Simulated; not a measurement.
Geometry optimisation: input, command and trajectory.

```yaml
crystal:
  lattice:
    - [6.7111439804, 0.0, 0.0]
    - [0.0, 6.7111439804, 0.0]
    - [0.0, 0.0, 6.7111439804]
  atoms:
    - { symbol: Mo, position: [0.0, 0.0, 0.0], spin: 4.61 }
    - { symbol: Mo, position: [0.5, 0.5, 0.5], spin: 4.61 }
    - { symbol: Br, position: [0.0, 0.5, 0.25], spin: -0.26 }
    - { symbol: Br, position: [0.0, 0.5, 0.75], spin: -0.26 }
    - { symbol: Br, position: [0.25, 0.0, 0.5], spin: -0.26 }
    - { symbol: Br, position: [0.75, 0.0, 0.5], spin: -0.26 }
    - { symbol: Br, position: [0.5, 0.75, 0.0], spin: -0.26 }
    - { symbol: Br, position: [0.5, 0.25, 0.0], spin: -0.26 }
basis:
  ecutwfc: 500
kpoints:
  mp_grid: { grid: [4, 4, 4] }
hamiltonian:
  xc: r2scan
scf:
  occupations: { method: gaussian, width: 0.1 }
  lower_state_search: "off"
output:
  forces: true
  stress: true
  eigenvalues: true
  populations: true
magnetization:
  spin_polarized: true
relax:
  adjacent_minimum: "off"
  f_tol: 0.04
  max_steps: 70
  cell: { stress_tol: 0.4 }
```

```bash
dft run input.yaml --threads 1 --pin off --max-ram 2560MiB --backend cpu --events-out ev --progress --plain --runs-dir out
```

These are results of DFT r2SCAN, scalar-relativistic, plane waves, PAW, not measurements.

Of 6 frames 6 are shown, positions in Å and forces in eV/Å; the SCF threshold varies from step to step. Steps run on the plane waves of an earlier cell, with a Pulay correction in the pressure. The basis is chosen afresh for the last frame, the zero of the energies, and at times for earlier ones too; energy and pressure step there, also at an unchanged geometry.

```xyz
8
Lattice="6.7111 0.0000 0.0000 0.0000 6.7111 0.0000 0.0000 0.0000 6.7111" Properties=species:S:1:pos:R:3:forces:R:3 pbc="T T T" step=1 free_energy_over_end_meV_per_atom=409.92 pressure_GPa=-6.35
Mo    0.0000    0.0000    0.0000    0.0000    0.0000    0.0000
Mo    3.3556    3.3556    3.3556    0.0000    0.0000    0.0000
Br    0.0000    3.3556    1.6778    0.0000    0.0000    0.0000
Br    0.0000    3.3556    5.0334    0.0000    0.0000    0.0000
Br    1.6778    0.0000    3.3556    0.0000    0.0000    0.0000
Br    5.0334    0.0000    3.3556    0.0000    0.0000    0.0000
Br    3.3556    5.0334    0.0000    0.0000    0.0000    0.0000
Br    3.3556    1.6778    0.0000    0.0000    0.0000    0.0000
8
Lattice="6.3840 0.0000 0.0000 0.0000 6.3840 0.0000 0.0000 0.0000 6.3840" Properties=species:S:1:pos:R:3:forces:R:3 pbc="T T T" step=2 free_energy_over_end_meV_per_atom=200.16 pressure_GPa=-6.15
Mo    0.0000    0.0000    0.0000    0.0000    0.0000    0.0000
Mo    3.1920    3.1920    3.1920    0.0000    0.0000    0.0000
Br    0.0000    3.1920    1.5960    0.0000    0.0000    0.0000
Br    0.0000    3.1920    4.7880    0.0000    0.0000    0.0000
Br    1.5960    0.0000    3.1920    0.0000    0.0000    0.0000
Br    4.7880    0.0000    3.1920    0.0000    0.0000    0.0000
Br    3.1920    4.7880    0.0000    0.0000    0.0000    0.0000
Br    3.1920    1.5960    0.0000    0.0000    0.0000    0.0000
8
Lattice="6.0501 0.0000 0.0000 0.0000 6.0501 0.0000 0.0000 0.0000 6.0501" Properties=species:S:1:pos:R:3:forces:R:3 pbc="T T T" step=3 free_energy_over_end_meV_per_atom=39.40 pressure_GPa=-3.89
Mo    0.0000    0.0000    0.0000    0.0000    0.0000    0.0000
Mo    3.0251    3.0251    3.0251    0.0000    0.0000    0.0000
Br    0.0000    3.0251    1.5125    0.0000    0.0000    0.0000
Br    0.0000    3.0251    4.5376    0.0000    0.0000    0.0000
Br    1.5125    0.0000    3.0251    0.0000    0.0000    0.0000
Br    4.5376    0.0000    3.0251    0.0000    0.0000    0.0000
Br    3.0251    4.5376    0.0000    0.0000    0.0000    0.0000
Br    3.0251    1.5125    0.0000    0.0000    0.0000    0.0000
8
Lattice="5.7295 0.0000 0.0000 0.0000 5.7295 0.0000 0.0000 0.0000 5.7295" Properties=species:S:1:pos:R:3:forces:R:3 pbc="T T T" step=4 free_energy_over_end_meV_per_atom=7.05 pressure_GPa=2.54
Mo    0.0000    0.0000    0.0000    0.0000    0.0000    0.0000
Mo    2.8647    2.8647    2.8647    0.0000    0.0000    0.0000
Br    0.0000    2.8647    1.4324    0.0000    0.0000    0.0000
Br    0.0000    2.8647    4.2971    0.0000    0.0000    0.0000
Br    1.4324    0.0000    2.8647    0.0000    0.0000    0.0000
Br    4.2971    0.0000    2.8647    0.0000    0.0000    0.0000
Br    2.8647    4.2971    0.0000    0.0000    0.0000    0.0000
Br    2.8647    1.4324    0.0000    0.0000    0.0000    0.0000
8
Lattice="5.8331 0.0000 0.0000 0.0000 5.8331 0.0000 0.0000 0.0000 5.8331" Properties=species:S:1:pos:R:3:forces:R:3 pbc="T T T" step=5 free_energy_over_end_meV_per_atom=-1.63 pressure_GPa=-0.19
Mo    0.0000    0.0000    0.0000    0.0000    0.0000    0.0000
Mo    2.9166    2.9166    2.9166    0.0000    0.0000    0.0000
Br    0.0000    2.9166    1.4583    0.0000    0.0000    0.0000
Br    0.0000    2.9166    4.3748    0.0000    0.0000    0.0000
Br    1.4583    0.0000    2.9166    0.0000    0.0000    0.0000
Br    4.3748    0.0000    2.9166    0.0000    0.0000    0.0000
Br    2.9166    4.3748    0.0000    0.0000    0.0000    0.0000
Br    2.9166    1.4583    0.0000    0.0000    0.0000    0.0000
8
Lattice="5.8331 0.0000 0.0000 0.0000 5.8331 0.0000 0.0000 0.0000 5.8331" Properties=species:S:1:pos:R:3:forces:R:3 pbc="T T T" step=6 free_energy_over_end_meV_per_atom=0.00 pressure_GPa=-0.20
Mo    0.0000    0.0000    0.0000    0.0000    0.0000    0.0000
Mo    2.9166    2.9166    2.9166    0.0000    0.0000    0.0000
Br    0.0000    2.9166    1.4583    0.0000    0.0000    0.0000
Br    0.0000    2.9166    4.3748    0.0000    0.0000    0.0000
Br    1.4583    0.0000    2.9166    0.0000    0.0000    0.0000
Br    4.3748    0.0000    2.9166    0.0000    0.0000    0.0000
Br    2.9166    4.3748    0.0000    0.0000    0.0000    0.0000
Br    2.9166    1.4583    0.0000    0.0000    0.0000    0.0000
```

The start puts this composition into another compound's structure type, which needn't suit it. The cell shrinks from 37.8 to 24.8 Å³ an atom, so the end can be far from any stable crystal. At the end the space group is Pm-3n (tolerance 0.05 Å).

It took 3 min on 1 thread of Intel(R) Xeon(R) 6975P-C (Granite Rapids), on a shared host, peak memory 1.2 GiB.

The state reached may not be the lowest one. The k mesh is coarse.